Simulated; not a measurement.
# Rb₂HgO₂: relaxation

The command:

```bash
dft run input.yaml --threads 2 --pin off --max-ram 3584MiB --backend cpu --events-out ev --progress --plain --runs-dir out
```

The input file (plane waves):

```yaml
crystal:
  lattice:
    - [0.0, 4.295904, 0.0]
    - [4.295904, 0.0, 0.0]
    - [2.147952, 2.147952, -7.164777]
  atoms:
    - { symbol: O, position: [0.136, 0.136, 0.728] }
    - { symbol: O, position: [0.864, 0.864, 0.272] }
    - { symbol: Hg, position: [0.0, 0.0, 0.0] }
    - { symbol: Rb, position: [0.343, 0.343, 0.314] }
    - { symbol: Rb, position: [0.657, 0.657, 0.686] }
  symmetry: { tolerance: 0.0003 }
kpoints:
  mp_grid: { grid: [5, 5, 5], shift: [0, 0, 0] }
magnetization:
  noncollinear: true
  spin_orbit: true
scf:
  occupations: { method: gaussian, width: 0.0308 }
  lower_state_search: "off"
hamiltonian:
  pseudopotentials: { kind: paw_fr }
  xc: pbe
basis:
  ecutwfc: 420
  fft_grid_basis: typed
relax:
  max_steps: 80
  cell: { p_target: 20.0 }
  f_tol: 0.03
output:
  forces: true
  stress: true
  eigenvalues: true
  bader: true
  populations: true
  elf: true
  write_potential: true
  volumetric_format: npy
  dos:
    e_range: [-12, 8]
    de: 0.05
    projected: { site_lists: { Hg: [Hg], O: [O], Rb: [Rb] } }
    method: { smearing: { sigma: 0.1, scheme: gaussian } }
  write_density: true
checkpoint:
  read: saved_state
```

Origin of the cell: a known structure type with other elements, at an estimated volume, so it need not be a known compound.

The saved state is a converged single point of the same cell.

Steps («new basis» is an SCF on plane waves selected anew at the same cell):

```json
{"step": "1", "ΔH (meV/atom)": "0.0", "max force component (eV/Å)": "0.620", "P (GPa)": "0.35", "volume (Å³)": "132.22", "SCF iterations": "7", "step was": "accepted"}
{"step": "2", "ΔH (meV/atom)": "-409.0", "max force component (eV/Å)": "0.618", "P (GPa)": "4.65", "volume (Å³)": "114.96", "SCF iterations": "7", "step was": "accepted"}
{"step": "3", "ΔH (meV/atom)": "-662.6", "max force component (eV/Å)": "0.381", "P (GPa)": "12.37", "volume (Å³)": "99.71", "SCF iterations": "7", "step was": "accepted"}
{"step": "4", "ΔH (meV/atom)": "-718.0", "max force component (eV/Å)": "0.258", "P (GPa)": "23.54", "volume (Å³)": "87.95", "SCF iterations": "7", "step was": "accepted"}
{"step": "5", "ΔH (meV/atom)": "-726.4", "max force component (eV/Å)": "0.073", "P (GPa)": "19.84", "volume (Å³)": "90.90", "SCF iterations": "6", "step was": "accepted"}
{"step": "6", "ΔH (meV/atom)": "-729.3", "max force component (eV/Å)": "0.056", "P (GPa)": "19.56", "volume (Å³)": "90.95", "SCF iterations": "6", "step was": "accepted"}
{"step": "7", "ΔH (meV/atom)": "-732.2", "max force component (eV/Å)": "0.100", "P (GPa)": "19.73", "volume (Å³)": "90.31", "SCF iterations": "7", "step was": "accepted"}
{"step": "8", "ΔH (meV/atom)": "-732.4", "max force component (eV/Å)": "0.103", "P (GPa)": "20.12", "volume (Å³)": "89.77", "SCF iterations": "5", "step was": "accepted"}
{"step": "9", "ΔH (meV/atom)": "-732.6", "max force component (eV/Å)": "0.008", "P (GPa)": "20.02", "volume (Å³)": "90.02", "SCF iterations": "5", "step was": "accepted"}
{"step": "10", "ΔH (meV/atom)": "-729.9", "max force component (eV/Å)": "0.008", "P (GPa)": "19.76", "volume (Å³)": "90.02", "SCF iterations": "7", "step was": "new basis"}
{"step": "11", "ΔH (meV/atom)": "-730.0", "max force component (eV/Å)": "0.001", "P (GPa)": "19.96", "volume (Å³)": "89.82", "SCF iterations": "5", "step was": "accepted"}
{"step": "12", "ΔH (meV/atom)": "-730.1", "max force component (eV/Å)": "0.000", "P (GPa)": "20.00", "volume (Å³)": "89.80", "SCF iterations": "5", "step was": "accepted"}
{"step": "13", "ΔH (meV/atom)": "-730.0", "max force component (eV/Å)": "0.000", "P (GPa)": "19.99", "volume (Å³)": "89.80", "SCF iterations": "5", "step was": "new basis"}
```

Step 1, with forces in eV/Å:

```xyz
5
Lattice="0.000 4.296 0.000 4.296 0.000 0.000 2.148 2.148 -7.165" Properties=species:S:1:pos:R:3:forces:R:3 pbc="T T T" step=1
O     2.148    2.148   -5.216    0.000    0.000    0.620
O     4.296    4.296   -1.949    0.000    0.000   -0.620
Hg    0.000    0.000    0.000    0.000    0.000    0.000
Rb    2.148    2.148   -2.250    0.000    0.000   -0.287
Rb    4.296    4.296   -4.915    0.000    0.000    0.287
```

Step 2, with forces in eV/Å:

```xyz
5
Lattice="0.000 4.086 0.000 4.086 0.000 0.000 2.043 2.043 -6.884" Properties=species:S:1:pos:R:3:forces:R:3 pbc="T T T" step=2
O     2.043    2.043   -4.949    0.000    0.000    0.618
O     4.086    4.086   -1.935    0.000    0.000   -0.618
Hg    0.000    0.000    0.000    0.000    0.000    0.000
Rb    2.043    2.043   -2.182    0.000    0.000   -0.299
Rb    4.086    4.086   -4.702    0.000    0.000    0.299
```

Step 3, with forces in eV/Å:

```xyz
5
Lattice="0.000 3.875 0.000 3.875 0.000 0.000 1.938 1.938 -6.640" Properties=species:S:1:pos:R:3:forces:R:3 pbc="T T T" step=3
O     1.938    1.938   -4.719    0.000    0.000    0.381
O     3.875    3.875   -1.922    0.000    0.000   -0.381
Hg    0.000    0.000    0.000    0.000    0.000    0.000
Rb    1.938    1.938   -2.143    0.000    0.000   -0.086
Rb    3.875    3.875   -4.497    0.000    0.000    0.086
```

Step 4, with forces in eV/Å:

```xyz
5
Lattice="0.000 3.666 0.000 3.666 0.000 0.000 1.833 1.833 -6.544" Properties=species:S:1:pos:R:3:forces:R:3 pbc="T T T" step=4
O     1.833    1.833   -4.627    0.000    0.000   -0.258
O     3.666    3.666   -1.918    0.000    0.000    0.258
Hg    0.000    0.000    0.000    0.000    0.000    0.000
Rb    1.833    1.833   -2.171    0.000    0.000    0.195
Rb    3.666    3.666   -4.374    0.000    0.000   -0.195
```

Step 5, with forces in eV/Å:

```xyz
5
Lattice="0.000 3.693 0.000 3.693 0.000 0.000 1.847 1.847 -6.663" Properties=species:S:1:pos:R:3:forces:R:3 pbc="T T T" step=5
O     1.847    1.847   -4.742    0.000    0.000   -0.073
O     3.693    3.693   -1.921    0.000    0.000    0.073
Hg    0.000    0.000    0.000    0.000    0.000    0.000
Rb    1.847    1.847   -2.227    0.000    0.000    0.071
Rb    3.693    3.693   -4.437    0.000    0.000   -0.071
```

Step 6, with forces in eV/Å:

```xyz
5
Lattice="0.000 3.669 0.000 3.669 0.000 0.000 1.835 1.835 -6.757" Properties=species:S:1:pos:R:3:forces:R:3 pbc="T T T" step=6
O     1.835    1.835   -4.834    0.000    0.000   -0.056
O     3.669    3.669   -1.922    0.000    0.000    0.056
Hg    0.000    0.000    0.000    0.000    0.000    0.000
Rb    1.835    1.835   -2.288    0.000    0.000    0.035
Rb    3.669    3.669   -4.468    0.000    0.000   -0.035
```

Step 7, with forces in eV/Å:

```xyz
5
Lattice="0.000 3.605 0.000 3.605 0.000 0.000 1.802 1.802 -6.950" Properties=species:S:1:pos:R:3:forces:R:3 pbc="T T T" step=7
O     1.802    1.802   -5.029    0.000    0.000    0.047
O     3.605    3.605   -1.920    0.000    0.000   -0.047
Hg    0.000    0.000    0.000    0.000    0.000    0.000
Rb    1.802    1.802   -2.432    0.000    0.000    0.100
Rb    3.605    3.605   -4.518    0.000    0.000   -0.100
```

Step 8, with forces in eV/Å:

```xyz
5
Lattice="0.000 3.590 0.000 3.590 0.000 0.000 1.795 1.795 -6.966" Properties=species:S:1:pos:R:3:forces:R:3 pbc="T T T" step=8
O     1.795    1.795   -5.040    0.000    0.000   -0.103
O     3.590    3.590   -1.926    0.000    0.000    0.103
Hg    0.000    0.000    0.000    0.000    0.000    0.000
Rb    1.795    1.795   -2.420    0.000    0.000   -0.070
Rb    3.590    3.590   -4.546    0.000    0.000    0.070
```

Step 10, with forces in eV/Å:

```xyz
5
Lattice="0.000 3.599 0.000 3.599 0.000 0.000 1.800 1.800 -6.949" Properties=species:S:1:pos:R:3:forces:R:3 pbc="T T T" step=10
O     1.800    1.800   -5.028    0.000    0.000    0.008
O     3.599    3.599   -1.922    0.000    0.000   -0.008
Hg    0.000    0.000    0.000    0.000    0.000    0.000
Rb    1.800    1.800   -2.419    0.000    0.000   -0.002
Rb    3.599    3.599   -4.531    0.000    0.000    0.002
```

Step 13, with forces in eV/Å:

```xyz
5
Lattice="0.000 3.594 0.000 3.594 0.000 0.000 1.797 1.797 -6.951" Properties=species:S:1:pos:R:3:forces:R:3 pbc="T T T" step=13
O     1.797    1.797   -5.030    0.000    0.000    0.000
O     3.594    3.594   -1.921    0.000    0.000    0.000
Hg    0.000    0.000    0.000    0.000    0.000    0.000
Rb    1.797    1.797   -2.422    0.000    0.000    0.000
Rb    3.594    3.594   -4.530    0.000    0.000    0.000
```

| Property | Result |
| --- | --- |
| Enthalpy lowered by | 730.0 meV/atom |
| Volume change | -32.08 % |
| Final pressure | 19.99 GPa |
| Relaxation steps listed | 13 |
| Gap on the mesh | 1.67 eV |

Caveats: the relaxation held the start's symmetry, so the end may be a saddle point.

Time: 3.1 min on 2 threads of Arm Neoverse V1, on a shared host, peak memory 0.73 GiB, from a saved density.
